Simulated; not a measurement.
**A Cd vacancy in wurtzite CdS, 95 atoms, charge +1**

All numbers come from an electronic-structure code (PAW, plane waves, no spin–orbit coupling) at the single k point (¼, ¼, ¼) without its symmetry partners. The atoms were relaxed with PBEsol in a fixed cell; other functionals are single points on those atoms unless said otherwise. The valence top and gap of the host come from its small cell on a dense mesh, with the band extrema sought between the mesh points, lined up by the mean potential, PBEsol gap 1.09 eV, r²SCAN gap 1.70 eV. The charge correction uses an assumed dielectric constant of 9.0.

Relaxed structure:

```
Cd S
1.0
    12.37050    0.00000    0.00000
     0.00000   14.28423    0.00000
     0.00000    0.00000   13.42126
Cd S
47 48
Direct
  0.16758 0.08425 0.25061
  0.16790 0.08478 0.74961
  0.99974 0.33415 0.25091
  0.00086 0.33378 0.75009
  0.49955 0.08446 0.25033
  0.50015 0.08539 0.74882
  0.33317 0.33388 0.25890
  0.34035 0.33711 0.74420
  0.16727 0.58309 0.25069
  0.16873 0.58328 0.74938
  0.00012 0.83378 0.25070
  0.00055 0.83433 0.75057
  0.83213 0.08442 0.25066
  0.83269 0.08481 0.75044
  0.66339 0.33504 0.25728
  0.66200 0.33800 0.74579
  0.50011 0.57978 0.25804
  0.50206 0.57711 0.74609
  0.33410 0.83223 0.25033
  0.33459 0.83280 0.75043
  0.83299 0.58321 0.25063
  0.83353 0.58339 0.74960
  0.66637 0.83215 0.25090
  0.66685 0.83332 0.75035
  0.00003 0.16764 0.49922
  0.00014 0.16722 0.00055
  0.33386 0.17455 0.49688
  0.33371 0.16823 0.99967
  0.17244 0.41536 0.49846
  0.16797 0.41665 0.99993
  0.99990 0.66688 0.50088
  0.00003 0.66673 0.00022
  0.66430 0.17302 0.49867
  0.66590 0.16857 0.00006
  0.49924 0.41651 0.99928
  0.33898 0.66226 0.49914
  0.33454 0.66577 0.00066
  0.16812 0.91680 0.50035
  0.16693 0.91720 0.00065
  0.82787 0.41554 0.49854
  0.83209 0.41668 0.00072
  0.66069 0.66243 0.49869
  0.66554 0.66583 0.00054
  0.49948 0.91717 0.50007
  0.49984 0.91729 0.00050
  0.83183 0.91726 0.50037
  0.83276 0.91720 0.00081
  0.99992 0.16688 0.18904
  0.00004 0.16690 0.68800
  0.33333 0.16845 0.18778
  0.33344 0.16815 0.68654
  0.16742 0.41629 0.18821
  0.16756 0.41668 0.68763
  0.00022 0.66678 0.18870
  0.00104 0.66736 0.68918
  0.66613 0.16893 0.18866
  0.66691 0.16858 0.68776
  0.49856 0.41586 0.18657
  0.50153 0.41748 0.67451
  0.33556 0.66519 0.18922
  0.33546 0.66649 0.68823
  0.16737 0.91677 0.18909
  0.16780 0.91715 0.68887
  0.83156 0.41594 0.18932
  0.83450 0.41684 0.68783
  0.66471 0.66533 0.18920
  0.66716 0.66724 0.68802
  0.50033 0.91715 0.18892
  0.50045 0.91776 0.68864
  0.83277 0.91709 0.18931
  0.83338 0.91769 0.68877
  0.16777 0.08392 0.43897
  0.16694 0.08395 0.93817
  0.00000 0.33500 0.43919
  0.00001 0.33405 0.93877
  0.49921 0.08402 0.43867
  0.49998 0.08386 0.93761
  0.34284 0.34007 0.44264
  0.33365 0.33396 0.93416
  0.16704 0.58382 0.43897
  0.16711 0.58372 0.93819
  0.99994 0.83449 0.43925
  0.99991 0.83406 0.93901
  0.83136 0.08504 0.43919
  0.83279 0.08418 0.93904
  0.65869 0.33860 0.44226
  0.66621 0.33440 0.93563
  0.50008 0.57281 0.44293
  0.50007 0.58282 0.93593
  0.33402 0.83122 0.43881
  0.33340 0.83305 0.93901
  0.83344 0.58403 0.43906
  0.83318 0.58357 0.93848
  0.66583 0.83194 0.43929
  0.66639 0.83322 0.93905
```

Chemical potentials μ are those of reference phases of the elements at zero temperature by the same functional (the usual solids, diamond for C, grey Sn, and the molecules H2, N2, O2, F2, Cl2, Br2 and S8).

```csv
functional,E(defect) − E(host) − Σ nμ + q·E_VBM (eV),monopole (eV),alignment (eV),formation energy at E_F = VBM (eV),moment (μB),"wall time, shared host"
PBEsol,4.45,0.17,-0.20,4.42,1.0,12 s on NVIDIA GB200 (relaxation)
r²SCAN,4.84,0.17,-0.20,4.81,1.2,16 s on NVIDIA GB200
```

r²SCAN one-electron levels near the gap (the ten most localised at most), from the host's valence top, not corrected for the charge's images:

```tsv
level (eV)	spin	filling	atoms sharing it	element of the atom with most weight
-0.30	down	1.00	48.3	spread
-0.26	down	1.00	41.1	spread
-0.19	up	1.00	61.8	spread
-0.15	down	0.88	9.0	S
-0.11	up	0.12	65.3	spread
-0.04	down	0.00	18.4	S
-0.01	down	0.00	16.1	S
```

The charge may sit partly in a band of the host, at the cell's one k point and not at the band edge; then the formation energy is too high and the charge correction doesn't apply as it stands.

All elements are taken at their own reference at once; growth conditions shift these energies, within the limits that competing phases set.

One k point and a cell of this size can leave errors of several tenths of an eV in such numbers.
